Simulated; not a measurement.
**BeBr2: a single-point run**

The task is a single-point run on BeBr2. The structure is shown as the input types it. The cell is built on a prototype (fluorite) and needn't be the phase found in nature.

Method: density functional or hybrid calculation with the settings of its input, plane waves (as first typed).

2 further runs of the same task are left out: 1 for a known fault of the program, 1 that didn't finish.

## (1) The starting structure

Symmetry: Fm-3m, No. 225, cubic system. The conventional cell has a = 6.477 Å, b = 6.477 Å, c = 6.477 Å, α = 90.00°, β = 90.00°, γ = 90.00°. Around Be (site symmetry m-3m) lie 8 Br at 2.80 Å. Br (site symmetry -43m) is surrounded by 4 Be at 2.80 Å.

Structure file:

```cif
data_structure
_symmetry_space_group_name_H-M 'P 1'
_symmetry_Int_Tables_number 1
_cell_length_a 4.5796
_cell_length_b 4.5796
_cell_length_c 4.5796
_cell_angle_alpha 60.000
_cell_angle_beta 60.000
_cell_angle_gamma 60.000
_cell_volume 67.92
loop_
_atom_site_label
_atom_site_type_symbol
_atom_site_fract_x
_atom_site_fract_y
_atom_site_fract_z
_atom_site_occupancy
Be1 Be 0.00000 0.00000 0.00000 1
Br1 Br 0.25000 0.25000 0.25000 1
Br2 Br 0.75000 0.75000 0.75000 1
```

## (2) The calculation

input.yaml

```yaml
crystal:
  lattice:
    - [0.0, 3.2382838736, 3.2382838736]
    - [3.2382838736, 0.0, 3.2382838736]
    - [3.2382838736, 3.2382838736, 0.0]
  atoms:
    - { symbol: Be, position: [0.0, 0.0, 0.0] }
    - { symbol: Br, position: [0.25, 0.25, 0.25] }
    - { symbol: Br, position: [0.75, 0.75, 0.75] }
kpoints:
  mp_grid: { grid: [6, 6, 6] }
hamiltonian:
  xc: pbesol
scf:
  occupations: { method: fixed }
  n_extra_bands: 4
  max_iter: 65
output:
  forces: true
  stress: true
  eigenvalues: true
basis:
  ecutwfc: 120
```

Launch:

```bash
> dft run input.yaml --threads 4 --pin off --max-ram 3686MiB --backend cpu --events-out ev --progress --plain --runs-dir out
```

Q: Will this input give a usable result? If not, why, and what should change?

The run converged and reported no error, with warnings (cutoff below recommended). Its log warns: «basis.ecutwfc = 120 eV is below the records' recommended 420 eV ...»

In the input, basis.ecutwfc is 120. With so few plane waves the basis is incomplete by a wide margin. The potentials' recommended cutoff is 420 eV.

To check: delete basis.ecutwfc (the default then holds).

Of two timed runs behind this (inputs of 3 atoms), the shorter took 1.9 s of wall time and the longer 2.7 s, on 4 threads (processor not recorded). Among them: PBEsol single point, 2.7 s. The program was a development build.
